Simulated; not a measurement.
Theory: DFT PBE, scalar-relativistic, plane waves, PAW, and for the lanthanide a 4f-in-core norm-conserving potential. All cells share a 660 eV cutoff and Γ-centred k meshes spaced about 0.3 Å⁻¹ or finer (0.25 for metals, 2π included). No spin polarisation.

All energies are static (0 K, no zero-point motion).

Two relaxed structures of Nd₂H₃:

1.

```yaml
crystal:
  lattice:
    - [1.92536, 1.11160, 6.35593]
    - [-1.92536, 1.11160, 6.35593]
    - [0.00000, -2.22321, 6.35593]
  atoms:
    - { symbol: Nd, position: [0.77754, 0.77754, 0.77754] }
    - { symbol: Nd, position: [0.27930, 0.27930, 0.27930] }
    - { symbol: H, position: [0.65435, 0.65435, 0.65435] }
    - { symbol: H, position: [0.40165, 0.40165, 0.40165] }
    - { symbol: H, position: [0.90331, 0.90331, 0.90331] }
```

2.

```yaml
crystal:
  lattice:
    - [3.72975, 0.00000, 0.00000]
    - [-1.86487, 3.23006, 0.00000]
    - [0.00000, 0.00000, 6.28453]
  atoms:
    - { symbol: Nd, position: [0.66667, 0.33333, 0.75809] }
    - { symbol: Nd, position: [0.33333, 0.66667, 0.24191] }
    - { symbol: H, position: [0.66667, 0.33333, 0.38134] }
    - { symbol: H, position: [0.33333, 0.66667, 0.61866] }
    - { symbol: H, position: [0.00000, 0.00000, 0.00000] }
```

Question: Which form is favoured at zero pressure, and by what margin per atom?

Answer: Cell 1 is lower, by 46 meV/atom. Cell 1 has space group R3m (No. 160), 16.3 Å³/atom and no gap on its mesh; cell 2 has the La2O3 (A sesquioxide) type, space group P-3m1 (No. 164), 15.1 Å³/atom and no gap. Counting H atoms around Nd (those within 1.25 times the shortest such distance or 1.15 times the sum of covalent radii, 1.27 where that leaves under three; a plus sign parts nearer from farther groups; a slash parts the counts of unlike sites), cell 1 has Nd 5/7 and cell 2 has Nd 4+3. The lower one is the more open, so pressure narrows the difference. In cell 1, Nd on its first site has 5 H at 2.35–2.40 Å; around Nd on its second site lie 7 H at 2.33–2.37 Å; H on its first site has 4 Nd at 2.35–2.36 Å and 6 H at 2.70–2.74 Å; 2 more sites not described. In cell 2, around Nd lie 4 H at 2.32–2.37 Å and 3 H at 2.64 Å; H on a site of symmetry 3m is surrounded by 4 Nd at 2.32–2.37 Å and 3 H at 2.62 Å; H on a site of symmetry -3m is surrounded by 6 Nd at 2.64 Å. Both come from trial cells of a structure search.

With hydrogen, zero-point motion can shift such differences by 10 meV/atom or more. With atoms moved at random, cell 1 and cell 2 came back.

The lanthanide is trivalent by construction, without f bands, f moments or other valences.

Wall time of the runs, where recorded: PBE cell relaxation (2 runs, 5 atoms), 87 s to 3 min each on one thread; PBE phonon run, 13 min on 3 threads. They ran on Arm Neoverse V1. Launch command of the longest: `dft run input.yaml --threads 3 --pin off --max-ram 8448MiB --backend cpu --events-out ev --progress --plain --runs-dir out`. This isn't a like-for-like benchmark. The hosts were shared, and the program was a development build.
